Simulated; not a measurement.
The calculation used DFT PBE, scalar-relativistic, plane waves, PAW. All cells share a 420 eV cutoff and Γ-centred k meshes spaced at most about 0.3 Å⁻¹ (about 0.25 or finer for metals, 2π included). Spin is collinear in cells that carry moments; the others ran without spin or lost their moments.

Each guess is relaxed in cell and atoms at zero pressure, on a coarse mesh first where it starts far from rest and then on a converged one. The steps can't lower the symmetry of the start, but it can rise. Energies are static (0 K, no zero-point motion).

Two unrelaxed guesses for TiAl3F:

Guess 1. (collinear spin from parallel moments)

```
Ti Al F
1.0
     4.11877    0.00000    0.00000
     0.00000    4.11877    0.00000
     0.00000    0.00000    4.11877
Ti Al F
1 3 1
Direct
  0.50000 0.50000 0.50000
  0.00000 0.50000 0.50000
  0.50000 0.00000 0.50000
  0.50000 0.50000 0.00000
  0.00000 0.00000 0.00000
```

Guess 2. (collinear spin from parallel moments)

```
Ti Al F
1.0
     2.11605   -4.23676    0.00000
     2.11605    4.23676    0.00000
     0.00000    0.00000    4.35846
Ti Al F
1 3 1
Direct
  0.00000 0.00000 0.00000
  0.33476 0.66524 0.00000
  0.66524 0.33476 0.00000
  0.00000 0.00000 0.50000
  0.50000 0.50000 0.00000
```

**Question.** Do they relax into the same structure? If not, which is lower?

**Answer.** No. Guess 2 ends lower, by 0.63 eV/atom. Guess 1: Pm-3m at 14.0 Å³/atom → Pm-3m (antiperovskite type) at 27.3 Å³/atom; Guess 2: Cmmm at 15.6 Å³/atom → Cmmm at 23.0 Å³/atom. Counting Al or Ti atoms around F (for each partner element, those within 1.25 times its shortest distance or 1.15 times the sum of covalent radii, where it is the nearest in units of that sum or under 1.3; the shortest distance is added where it is long for a bond), the end of guess 1 has F 12 from 3.6 Å and the end of guess 2 has F 4. End of guess 1. Conventional cell: a = 5.151 Å. Around Ti lie 6 Al at 2.58 Å; around Al lie 2 Ti at 2.58 Å, 4 F at 3.64 Å and 8 Al at 3.64 Å; F has 12 Al at 3.64 Å (long contacts). End of guess 2. Conventional cell: a = 4.867 Å, b = 9.045 Å, c = 5.217 Å. Ti is surrounded by 2 F at 2.43 Å, 4 Al at 2.59–2.61 Å and 4 Al at 3.11 Å; around Al on a site of symmetry m2m lie 1 F at 1.93 Å, 2 Al at 2.52 Å, 1 Ti at 2.59 Å and 2 Ti at 3.11 Å; F is surrounded by 2 Al at 1.93 Å and 2 Ti at 2.43 Å; 1 more site not described.

Ends held by symmetry can be saddle points. Neither end is the lowest form computed: that has space group P6/mmm (No. 191) and lies 0.52 eV/atom below the better end. The magnetic state reached may not be the lowest. Some types were kept out of the candidates beforehand, so the set may lack a known form.
